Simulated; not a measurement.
Sr2N (CdCl2 type) from its elements: all-electron against pseudopotential results

```
CELL_PARAMETERS angstrom
1.91800 -1.10736 7.00791
0.00000 2.21472 7.00791
-1.91800 -1.10736 7.00791
ATOMIC_POSITIONS crystal
N 0.00000 0.00000 0.00000
Sr 0.26851 0.26851 0.26851
Sr 0.73149 0.73149 0.73149
```

The cell comes from a relaxation on PAW files under the same functional, begun from a prototype that needn't be the stable phase.

Level of theory: DFT with r²SCAN, scalar-relativistic, in the program; a Γ-centred 10×10×10 k mesh, Fermi–Dirac smearing of 0.05 eV, no spin polarisation. LAPW: all electrons, basis error target 0.5 meV/atom; PAW: frozen-core files, cutoff 500 eV.

The elements are taken as N N2 gas, Sr fcc, each relaxed on PAW files under the same functional and computed by the same method as the compound; zero-point and thermal terms are left out.

The PAW files were made under PBE.

(1) What is the formation energy by LAPW, and how far do the other methods lie from it?

(2) Give the LAPW value for one formula unit in kJ/mol.

(3) What Bader charges does the PAW density give?

## Answers

(1) -0.684 eV/atom; PAW -2.2 meV/atom. The compound is bound against these elements; other compounds of the system weren't compared.

(2) -0.684 eV/atom × 3 atoms × 96.485 kJ/(mol·eV) = -198.0 kJ/mol, at zero temperature and without zero-point motion.

(3) N1 -2.01 e, Sr2 +1.01 e.

Of two timed runs behind this (inputs of 3 atoms), the shorter took 55 s of wall time and the longer 2.8 min, on one thread of Arm Neoverse V1. Launch command: `dft run input.yaml --threads 1 --pin off --max-ram 3072MiB --backend cpu --events-out ev --progress --plain --runs-dir out`. The hosts were shared, so the times are rough. The program was a development build.
